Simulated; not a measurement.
Method: DFT PBE, scalar-relativistic, plane waves, PAW. All cells share a 420 eV cutoff and Γ-centred k meshes spaced at most about 0.3 Å⁻¹ (about 0.25 or finer for metals, 2π included). Spin is collinear in cells that carry moments; the others ran without spin or lost their moments.

All energies are static (0 K, no zero-point motion).

Task: Order these relaxed structures of NbAl₂F₃ by energy, lowest first, with the energy over the lowest of them.
1.
(parallel moments up to 2.7 μB)
```cif
data_structure
_symmetry_space_group_name_H-M 'P-3m1'
_symmetry_Int_Tables_number 164
_cell_length_a 4.8822
_cell_length_b 4.8822
_cell_length_c 5.1266
_cell_angle_alpha 90.000
_cell_angle_beta 90.000
_cell_angle_gamma 120.000
_cell_volume 105.82
loop_
_atom_site_label
_atom_site_type_symbol
_atom_site_symmetry_multiplicity
_atom_site_Wyckoff_symbol
_atom_site_fract_x
_atom_site_fract_y
_atom_site_fract_z
_atom_site_occupancy
Al1 Al 2 d 0.66667 0.33333 0.22611 1
Nb1 Nb 1 b 0.00000 0.00000 0.50000 1
F1 F 3 e 0.50000 0.00000 0.00000 1
```

2.
(no moments)
```cif
data_structure
_symmetry_space_group_name_H-M 'P-6m2'
_symmetry_Int_Tables_number 187
_cell_length_a 3.7962
_cell_length_b 3.7962
_cell_length_c 6.7774
_cell_angle_alpha 90.000
_cell_angle_beta 90.000
_cell_angle_gamma 120.000
_cell_volume 84.59
loop_
_atom_site_label
_atom_site_type_symbol
_atom_site_symmetry_multiplicity
_atom_site_Wyckoff_symbol
_atom_site_fract_x
_atom_site_fract_y
_atom_site_fract_z
_atom_site_occupancy
Al1 Al 2 i 0.66667 0.33333 0.30066 1
Nb1 Nb 1 a 0.00000 0.00000 0.00000 1
F1 F 1 b 0.00000 0.00000 0.50000 1
F2 F 1 c 0.33333 0.66667 0.00000 1
F3 F 1 d 0.33333 0.66667 0.50000 1
```

Result: 1 (0 meV/atom), 2 (526 meV/atom). Forms: cell 1 P-3m1; cell 2 P-6m2. Counting F atoms around Al and Nb (those within 1.25 times the shortest such distance or 1.15 times the sum of covalent radii, 1.27 where that leaves under three; a plus sign parts nearer from farther groups; the shortest distance is added where it exceeds 1.18 times the sum of covalent radii): cell 1 has Nb 12 from 3.5 Å, Al 3; cell 2 has Nb 3, Al 6+3 from 2.6 Å. Both come from invented guesses. The lowest form computed isn't among them: it has space group R-3m (No. 166), 13.6 Å³/atom and lies 154 meV/atom below the best shown.

A magnetic state wasn't ruled out in cells without spin, among them P-6m2. The magnetic state reached may not be the lowest. Cells relaxed within their symmetry can be saddle points. Some candidate types were left out of the draw beforehand, so a known form may be missing.
